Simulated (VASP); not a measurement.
# SmS (P-6m2) in VASP: a series of runs, part 2 of 2

VASP 6.6.1. The steps go on from the part before.

## (3) Single point, r2SCAN+U, collinear spin, ferromagnetic start

Contents of INCAR:

```
SYSTEM = SmS
PREC = Accurate
ENCUT = 520
EDIFF = 1E-6
ISMEAR = 0
SIGMA = 0.05
LREAL = .False.
LASPH = .True.
NELM = 100
ALGO = Normal
ISIF = 2
LWAVE = .False.
LCHARG = .False.
ISPIN = 2
MAGMOM = 5 0
LORBIT = 11
LMAXMIX = 6
LDAU = .True.
LDAUTYPE = 2
LDAUL = 3 -1
LDAUU = 6 0
LDAUJ = 0 0
LDAUPRINT = 1
METAGGA = R2SCAN
LMIXTAU = .True.
NBANDS = 22
```

Contents of KPOINTS:

```
regular mesh
0
Gamma
  6 6 5
  0 0 0
```

Contents of POSCAR:

```
SmS
1.0
    4.0214562600      0.0000000000      0.0000000000
   -2.0107281300      3.4826832800      0.0000000000
    0.0000000000      0.0000000000      3.9247420700
Sm S
1 1
Direct
    0.0000000000      0.0000000000      0.0000000000
    0.6666666667      0.3333333333      0.5000000000
```

Potentials or basis: VASP PAW PBE potentials, release 64 (Sm, S).

Run with:

```bash
$ cat potpaw_PBE.64/Sm/POTCAR potpaw_PBE.64/S/POTCAR > POTCAR
$ mpirun -np 1 vasp_std > vasp.out
```

OUTCAR:

```text
SYSTEM = SmS
   PREC = Accurate
   ENCUT = 520
   EDIFF = 1E-6
   ISMEAR = 0
   LREAL = .False.
   LASPH = .True.
   NELM = 100
   ISIF = 2
   ISPIN = 2
   LORBIT = 11
   METAGGA = R2SCAN

 ion  position               nearest neighbor table
   1  0.000  0.000  0.000-   2 3.04   2 3.04   2 3.04   2 3.04   2 3.04   2 3.04
   2  0.667  0.333  0.500-   1 3.04   1 3.04   1 3.04   1 3.04   1 3.04   1 3.04

  LATTYP: Found a hexagonal cell.
 ALAT       =     4.0214562600
 C/A-ratio  =     0.9759504558

  Lattice vectors:

 A1 = (   4.0214562600,   0.0000000000,   0.0000000000)
 A2 = (  -2.0107281300,   3.4826832800,   0.0000000000)
 A3 = (   0.0000000000,   0.0000000000,   3.9247420700)

Analysis of symmetry for initial positions (statically):
=====================================================================
 Subroutine PRICEL returns:
 Original cell was already a primitive cell.

[... 767 lines left out ...]
      3     -15.0653      1.00000
      4     -15.0653      1.00000
      5      -9.8331      1.00000
      6       1.2240      1.00000
[... 514 lines left out ...]
     21      11.2200      0.00000
     22      12.2338      0.00000

------------------------ aborting loop because EDIFF is reached ----------------------------------------

  FORCE on cell =-STRESS in cart. coord.  units (eV):
  Direction    XX          YY          ZZ          XY          YZ          ZX
  --------------------------------------------------------------------------------------
  -------------------------------------------------------------------------------------
  Total       -2.0430164     -2.0430164     -2.6743937      0.0000000     -0.0000000      0.0000000
  in kB      -59.5489328    -59.5489328    -77.9520380      0.0000000     -0.0000000      0.0000000
  external PRESSURE =     -65.6833012 kB  Pullay stress =       0.0000000 kB

 VOLUME and BASIS-vectors are now :
 -----------------------------------------------------------------------------
  energy-cutoff  :      520.00
  volume of cell :       54.97
      direct lattice vectors                 reciprocal lattice vectors
     4.021456260  0.000000000  0.000000000     0.248666139  0.143567462  0.000000000
    -2.010728130  3.482683280  0.000000000     0.000000000  0.287134924  0.000000000
     0.000000000  0.000000000  3.924742070     0.000000000  0.000000000  0.254793814

 POSITION                                       TOTAL-FORCE (eV/Angst)
 -----------------------------------------------------------------------------------
      0.00000      0.00000      0.00000         0.000000      0.000000      0.000000
      2.01073      1.16089      1.96237        -0.000000      0.000000      0.000000
 -----------------------------------------------------------------------------------
    total drift:                                0.000000     -0.000000      0.000000

  FREE ENERGIE OF THE ION-ELECTRON SYSTEM (eV)
  ---------------------------------------------------
  free  energy   TOTEN  =       -47.3327044793 eV

  energy  without entropy=      -47.3295651325  energy(sigma->0) =      -47.33113481

 total charge

# of ion       s       p       d       f       tot
--------------------------------------------------
    1        2.032   5.682   0.464   5.254  13.432
    2        1.306   2.431   0.000   0.000   3.737
--------------------------------------------------
tot          3.338   8.113   0.464   5.254  17.169

 magnetization (x)

# of ion       s       p       d       f       tot
--------------------------------------------------
    1       -0.023  -0.144   0.252   5.232   5.318
    2       -0.005  -0.069   0.000   0.000  -0.074
--------------------------------------------------
tot         -0.028  -0.213   0.252   5.232   5.244
```

Wall time 3 min (1 thread of Intel Xeon 6975P-C (Granite Rapids), shared host); peak memory 0.23 GiB.

Results:

* Free energy: -47.3327 eV
* Pressure: -6.6 GPa
* Band gap on the k mesh: none (metal or under the smearing width)
* Net moment: 6.00 μB per cell
* Site moments: Sm +5.32; S -0.07 μB
* Valence electrons inside the program's atomic spheres: Sm 13.43; S 3.74

Levels at points of the mesh, in eV from the Fermi level:
Spin up:
```tsv
k point	band 10	band 11	band 12	band 13	band 14	band 15	band 16	band 17	band 18	band 19
(0.00, 0.00, 0.00)	-4.64	-3.12	-3.12	-2.72	-1.44	0.13	0.13	0.87	3.05	3.05
(0.50, 0.00, 0.00)	-4.75	-4.67	-3.38	-2.92	-0.87	0.00	0.22	2.72	3.15	3.83
```
Spin down:
| k point | band 5 | band 6 | band 7 | band 8 | band 9 | band 10 | band 11 | band 12 |
| --- | --- | --- | --- | --- | --- | --- | --- | --- |
| (0.00, 0.00, 0.00) | -14.02 | -2.97 | -2.97 | -2.79 | 0.02 | 1.83 | 3.68 | 3.68 |
| (0.50, 0.00, 0.00) | -13.31 | -4.98 | -3.41 | -2.89 | 0.44 | 3.66 | 3.71 | 4.19 |

Eigenvalues of the final occupation matrices:
```
    site  spin  trace                         eigenvalues
site 1 f     1   5.25  0.15 0.15 0.98 0.99 0.99 0.99 0.99
site 1 f     2   0.01  0.00 0.00 0.00 0.00 0.00 0.00 0.00
```

Caveat: the magnetic or orbital state may not be the lowest; the PAW data sets were made with another functional, which shifts forces and pressure a little; spin-orbit coupling is left out, which moves the levels of the heavy elements.

## (4) Single point, r2SCAN+U, collinear spin, ferrimagnetic start

Contents of INCAR:

```
SYSTEM = SmS
PREC     = Accurate       ! precision mode
ENCUT    = 520            ! plane-wave cutoff, eV
EDIFF    = 1E-6           ! SCF threshold, eV
ISMEAR   = 0              ! smearing method
SIGMA    = 0.05           ! smearing width, eV
LREAL    = .FALSE.        ! projectors in reciprocal space
LASPH    = .TRUE.         ! aspherical terms in the spheres
NELM     = 120            ! most SCF steps
ALGO     = Normal         ! electronic algorithm
ISIF     = 2              ! what is computed and relaxed
LWAVE    = .FALSE.        ! write WAVECAR
LCHARG   = .FALSE.        ! write CHGCAR
ISPIN    = 2              ! spin polarisation
MAGMOM   = 5 -2.5 0 0     ! initial moments
LORBIT   = 11             ! projections on sites
LMAXMIX  = 6              ! l up to which the mixer works
LDAU     = .TRUE.         ! DFT+U
LDAUTYPE = 2            
LDAUL    = 3 -1           ! shell
LDAUU    = 6 0            ! U, eV
LDAUJ    = 0 0          
LDAUPRINT= 1            
METAGGA  = R2SCAN         ! meta-GGA
LMIXTAU  = .TRUE.
```

Contents of KPOINTS:

```
Automatic mesh
0
G
  6 6 3
  0 0 0
```

Contents of POSCAR:

```
SmS
1.0
    4.0214562600      0.0000000000      0.0000000000
   -2.0107281300      3.4826832800      0.0000000000
    0.0000000000      0.0000000000      7.8494841400
Sm S
2 2
Direct
    0.0000000000      0.0000000000      0.0000000000
    0.0000000000      0.0000000000      0.5000000000
    0.6666666667      0.3333333333      0.2500000000
    0.6666666667      0.3333333333      0.7500000000
```

Run with:

```bash
$ cat potpaw_PBE.64/Sm/POTCAR potpaw_PBE.64/S/POTCAR > POTCAR
$ mpirun -np 1 vasp_std > vasp.out
```

Run time: 23 min. Hardware: 1 thread of Intel Xeon 6975P-C (Granite Rapids), shared host; peak memory 0.37 GiB.

It converged, with:

```yaml
Free_energy: -96.2412 eV
Pressure: -0.7 GPa
Band_gap_on_the_k_mesh: 0.68 eV
Net_moment: 0.00 μB per cell
Site_moments: Sm +5.66, -5.66; S -0.00 μB
Valence_electrons_inside_the_program's_atomic_spheres: Sm 13.84; S 3.77
```

Stress tensor (GPa, compression positive):
```
 2.11  0.00  0.00
 0.00  2.11  0.00
 0.00  0.00 -6.30
```

Levels at points of the mesh, in eV from the valence-band top:
Spin up:
| k point | band 20 | band 21 | band 22 | band 23 | band 24 | band 25 |
| --- | --- | --- | --- | --- | --- | --- |
| (0.00, 0.00, 0.00) | -0.07 | -0.07 | 0.00 | 0.68 | 2.45 | 2.77 |
| (0.50, 0.00, 0.00) | -0.17 | -0.09 | -0.01 | 0.99 | 1.97 | 4.50 |
Spin down:
```
           k point  band 20  band 21  band 22  band 23  band 24  band 25
(0.00, 0.00, 0.00)    -0.08    -0.08     0.00     0.68     2.45     2.77
(0.50, 0.00, 0.00)    -0.17    -0.09    -0.01     0.99     1.97     4.50
```

Eigenvalues of the final occupation matrices:
| site | spin | trace | eigenvalues |
| --- | --- | --- | --- |
| site 1 f | 1 | 5.83 | 0.00 0.96 0.96 0.97 0.98 0.98 0.98 |
| site 1 f | 2 | 0.01 | 0.00 0.00 0.00 0.00 0.00 0.00 0.00 |
| site 2 f | 1 | 0.01 | 0.00 0.00 0.00 0.00 0.00 0.00 0.00 |
| site 2 f | 2 | 5.83 | 0.00 0.96 0.96 0.97 0.98 0.98 0.98 |

Caveat: the magnetic or orbital state may not be the lowest; the PAW data sets were made with another functional, which shifts forces and pressure a little; spin-orbit coupling is left out, which moves the levels of the heavy elements; an odd mesh through Γ misses points on the zone boundary, where band edges often lie.

## (5) Single point, r2SCAN+U, collinear spin, random start

Contents of INCAR:

```
SYSTEM = SmS
  PREC = Accurate
  ENCUT = 520
  EDIFF = 1E-6
  ISMEAR = 0
  SIGMA = 0.05
  LREAL = .False.
  LASPH = .True.
  NELM = 120
  ALGO = Normal
  ISIF = 2
  LWAVE = .False.
  LCHARG = .False.
  ISPIN = 2
  MAGMOM = 4.9 0
  LORBIT = 11
  LMAXMIX = 6
  LDAU = .True.
  LDAUTYPE = 2
  LDAUL = 3 -1
  LDAUU = 6 0
  LDAUJ = 0 0
  LDAUPRINT = 1
  METAGGA = R2SCAN
  LMIXTAU = .True.
  NBANDS = 22
```

Contents of KPOINTS:

```
Automatic mesh
0
Gamma
  6 6 5
  0 0 0
```

Contents of POSCAR:

```
SmS
1.0
    4.0214562600      0.0000000000      0.0000000000
   -2.0107281300      3.4826832800      0.0000000000
    0.0000000000      0.0000000000      3.9247420700
Sm S
1 1
Direct
    0.0000000000      0.0000000000      0.0000000000
    0.6666666667      0.3333333333      0.5000000000
```

Potentials or basis: VASP PAW PBE potentials, release 64 (Sm, S).

Run with:

```bash
$ cat potpaw_PBE.64/Sm/POTCAR potpaw_PBE.64/S/POTCAR > POTCAR
$ mpirun -np 1 vasp_std > vasp.out
```

OUTCAR:

```text
SYSTEM = SmS
   PREC = Accurate
   ENCUT = 520
   EDIFF = 1E-6
   ISMEAR = 0
   LREAL = .False.
   LASPH = .True.
   NELM = 120
   ISIF = 2
   ISPIN = 2
   LORBIT = 11
   METAGGA = R2SCAN

 ion  position               nearest neighbor table
   1  0.000  0.000  0.000-   2 3.04   2 3.04   2 3.04   2 3.04   2 3.04   2 3.04
   2  0.667  0.333  0.500-   1 3.04   1 3.04   1 3.04   1 3.04   1 3.04   1 3.04

  LATTYP: Found a hexagonal cell.
 ALAT       =     4.0214562600
[... 1309 lines left out ...]
  external PRESSURE =      -7.6796882 kB  Pullay stress =       0.0000000 kB

 VOLUME and BASIS-vectors are now :
 -----------------------------------------------------------------------------
  energy-cutoff  :      520.00
  volume of cell :       54.97
      direct lattice vectors                 reciprocal lattice vectors
     4.021456260  0.000000000  0.000000000     0.248666139  0.143567462  0.000000000
    -2.010728130  3.482683280  0.000000000     0.000000000  0.287134924  0.000000000
     0.000000000  0.000000000  3.924742070     0.000000000  0.000000000  0.254793814

 POSITION                                       TOTAL-FORCE (eV/Angst)
 -----------------------------------------------------------------------------------
      0.00000      0.00000      0.00000         0.000000      0.000000      0.000000
      2.01073      1.16089      1.96237        -0.000000      0.000000      0.000000
 -----------------------------------------------------------------------------------
    total drift:                                0.000000     -0.000000      0.000000

  FREE ENERGIE OF THE ION-ELECTRON SYSTEM (eV)
  ---------------------------------------------------
  free  energy   TOTEN  =       -48.1222720811 eV

  energy  without entropy=      -48.1222672136  energy(sigma->0) =      -48.12226965

 total charge

# of ion       s       p       d       f       tot
--------------------------------------------------
    1        2.040   5.746   0.223   5.831  13.840
    2        1.305   2.463   0.000   0.000   3.769
--------------------------------------------------
tot          3.346   8.209   0.223   5.831  17.609

 magnetization (x)

# of ion       s       p       d       f       tot
--------------------------------------------------
    1       -0.033  -0.167   0.043   5.814   5.657
    2       -0.007  -0.061   0.000   0.000  -0.068
--------------------------------------------------
tot         -0.040  -0.228   0.043   5.814   5.590
```

OSZICAR:

```text
N       E                     dE             d eps       ncg     rms          rms(c)
DAV:   1     0.121762446220E+03    0.12176E+03   -0.81555E+03  2496   0.377E+03
DAV:   2    -0.228812680985E+02   -0.14464E+03   -0.12875E+03  2612   0.375E+02
[... 21 lines left out ...]
DAV:  24    -0.481222398639E+02   -0.47943E-04   -0.11788E-04  3446   0.306E-01    0.755E-01
DAV:  25    -0.481221996590E+02    0.40205E-04   -0.53248E-05  3648   0.167E-01    0.491E-01
DAV:  26    -0.481222112011E+02   -0.11542E-04   -0.34356E-05  3186   0.157E-01    0.237E-01
DAV:  27    -0.481222660164E+02   -0.54815E-04   -0.28942E-05  2956   0.210E-01    0.125E-01
DAV:  28    -0.481222721770E+02   -0.61606E-05   -0.91477E-06  3548   0.524E-02    0.564E-02
DAV:  29    -0.481222720811E+02    0.95891E-07   -0.66609E-07  2128   0.614E-03
   1 F= -.48122272E+02 E0= -.48122270E+02  d E =-.486751E-05  mag=     6.0001
```

Run time: 3.1 min. Hardware: 1 thread of Intel Xeon 6975P-C (Granite Rapids), shared host; peak memory 0.23 GiB.

Results:

```yaml
Free_energy: -48.1223 eV
Pressure: -0.8 GPa
Band_gap_on_the_k_mesh: 0.19 eV, direct
Net_moment: 6.00 μB per cell
Site_moments: Sm +5.66; S -0.07 μB
Valence_electrons_inside_the_program's_atomic_spheres: Sm 13.84; S 3.77
```

Stress tensor (GPa, compression positive):
```
 2.06  0.00  0.00
 0.00  2.06  0.00
 0.00  0.00 -6.43
```

Eigenvalues of the final occupation matrices:
```tsv
site	spin	trace	eigenvalues
site 1 f	1	5.83	0.00 0.96 0.96 0.97 0.98 0.98 0.98
site 1 f	2	0.01	0.00 0.00 0.00 0.00 0.00 0.00 0.00
```

Caveat: the magnetic or orbital state may not be the lowest; the PAW data sets were made with another functional, which shifts forces and pressure a little; spin-orbit coupling is left out, which moves the levels of the heavy elements; an odd mesh through Γ misses points on the zone boundary, where band edges often lie.

## (6) Single point, r2SCAN+U, collinear spin, ferromagnetic start

Contents of INCAR:

```
PREC     = Accurate       # precision mode
ENCUT    = 520            # plane-wave cutoff, eV
EDIFF    = 1E-7           # SCF threshold, eV
ISMEAR   = 0              # smearing method
SIGMA    = 0.05           # smearing width, eV
LREAL    = False          # projectors in reciprocal space
LASPH    = True           # aspherical terms in the spheres
NELM     = 100            # most SCF steps
ALGO     = Normal         # electronic algorithm
ISIF     = 2              # what is computed and relaxed
LWAVE    = False          # write WAVECAR
LCHARG   = False          # write CHGCAR
ISPIN    = 2              # spin polarisation
MAGMOM   = 5 0            # initial moments
LORBIT   = 11             # projections on sites
NUPDOWN  = 2              # fixed moment
LMAXMIX  = 6              # l up to which the mixer works
LDAU     = True           # DFT+U
LDAUTYPE = 2            
LDAUL    = 3 -1           # shell
LDAUU    = 6 0            # U, eV
LDAUJ    = 0 0          
LDAUPRINT= 1            
METAGGA  = R2SCAN         # meta-GGA
LMIXTAU  = True
```

Contents of KPOINTS:

```
Automatic mesh
0
Gamma
  6 6 5
```

POSCAR is that of step 5.

Potentials or basis: VASP PAW PBE potentials, release 64 (Sm, S).

Run with:

```bash
$ cat potpaw_PBE.64/Sm/POTCAR potpaw_PBE.64/S/POTCAR > POTCAR
$ mpirun -np 1 vasp_std > vasp.out
```

Run time: 4.5 min. Hardware: 1 thread of Intel Xeon 6975P-C (Granite Rapids), shared host; peak memory 0.24 GiB.

The run converged. Its results:

* Free energy: -45.3395 eV
* Pressure: -1.6 GPa
* Net moment: 2.00 μB per cell
* Site moments: Sm +1.96; S -0.02 μB
* Valence electrons inside the program's atomic spheres: Sm 13.70; S 3.76

Stress tensor (GPa, compression positive):
```
 1.31  0.00  0.00
 0.00  1.31  0.00
 0.00  0.00 -7.28
```

Eigenvalues of the final occupation matrices:
| site | spin | trace | eigenvalues |
| --- | --- | --- | --- |
| site 1 f | 1 | 3.90 | 0.00 0.00 0.00 0.97 0.97 0.97 0.98 |
| site 1 f | 2 | 1.90 | 0.00 0.00 0.00 0.00 0.00 0.95 0.95 |

Caveat: the magnetic or orbital state may not be the lowest; the moment is held away from its start; the PAW data sets were made with another functional, which shifts forces and pressure a little; spin-orbit coupling is left out, which moves the levels of the heavy elements; the total moment is fixed, so each spin has its own Fermi level. The state reached can hang on the start; a lower one may exist.

## (7) Summary

```tsv
level	spin	U	fixed moment (μB)	k mesh	supercell matrix	gap on the mesh (eV)	pressure (GPa)	moment (μB)
PBEsol+U	collinear, random start	Sm f U = 2 eV	-	6 × 6 × 5	-	none	-6.2	5.99
r2SCAN+U	collinear, ferromagnetic start	Sm f U = 6 eV	-	6 × 6 × 5	-	none	-6.6	6.00
r2SCAN+U	collinear, ferrimagnetic start	Sm f U = 6 eV	-	6 × 6 × 3	[1, 0, 0, 0, 1, 0, 0, 0, 2]	0.68	-0.7	0.00
r2SCAN+U	collinear, random start	Sm f U = 6 eV	-	6 × 6 × 5	-	0.19	-0.8	6.00
r2SCAN+U	collinear, ferromagnetic start	Sm f U = 6 eV	2	6 × 6 × 5	-	-	-1.6	2.00
```

Alike in all rows: task single point; potentials or basis VASP PAW PBE potentials, release 64 (Sm, S); cell as given; cutoff (eV) 520; smearing gaussian 0.05 eV.

On the cell as given the gap runs from zero (PBEsol+U) to 0.68 eV (r2SCAN+U); the meshes differ, which moves gaps too. The pressure there spans -6.6 GPa (r2SCAN+U) to -0.7 GPa (r2SCAN+U); a positive pressure means that this level wants a larger cell, a negative one a smaller.

Caveats: the magnetic or orbital state may not be the lowest; the PAW data sets were made with another functional, which shifts forces and pressure a little; spin-orbit coupling is left out, which moves the levels of the heavy elements; an odd mesh through Γ misses points on the zone boundary, where band edges often lie (some runs); the moment is held away from its start (some runs); the total moment is fixed, so each spin has its own Fermi level (some runs).

Absolute energies hang on the potentials; compare differences alone.
